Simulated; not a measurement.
Cu$_{2}$GeS$_{3}$: reading a single point

```
Cu Ge S
1.0
     6.41168    0.00000    0.00000
     3.20584   -5.61703    0.00000
     2.03579    0.00000   -6.08011
Cu Ge S
4 2 6
Direct
  0.91333 0.17314 0.50006
  0.08647 0.82686 0.00006
  0.26812 0.49354 0.49537
  0.76166 0.50646 0.99537
  0.61403 0.82826 0.47698
  0.44229 0.17174 0.97698
  0.30540 0.16220 0.35999
  0.46760 0.83780 0.85999
  0.63438 0.50884 0.36828
  0.14322 0.49116 0.86828
  0.97640 0.83150 0.37532
  0.80790 0.16850 0.87532
```

The numbers come from plane-wave PAW DFT: r2SCAN, no spin polarisation, 500 eV, 5×5×4 Γ-centred k points, tetrahedron occupations. Nothing was relaxed.

Task: Which orbitals make up the band edges?

Result: Within 0.7 eV of the edges, the states project mainly on Cu d (52 %) and S p (41 %) below the gap and on S p (45 %) and Ge s (26 %) above it.

Task: What is the band gap?

Result: The gap is 0.46 eV, direct at the points sampled.

Task: Which atom feels the largest force, and which way?

Result: The largest is on S7 (and as large on other atoms): 0.20 eV/Å, components (-0.06, -0.15, -0.13). It makes 122° with the line to a nearest neighbour, Ge5 at 2.31 Å.

Task: Is the cell too large or too small?

Result: The pressure is 0.2 GPa (compression positive), so with the atoms held at these fractions the cell is close to zero pressure.

Task: Which element gives electrons and which takes them?

Result: Bader charges in e: Cu +0.55, Ge +1.31, S -0.82 to -0.78. In the mean Ge gives up most and S takes most.

Origin: a known structure type with other elements, at an estimated volume, so it need not be a known compound. Caveats: empty levels are not fully converged; forces and stress under tetrahedra may miss the slope of the energy.

Cost: the run behind this (12 atoms in its input) took 6 min (wall time) on one thread (processor not recorded). The program was a development build.
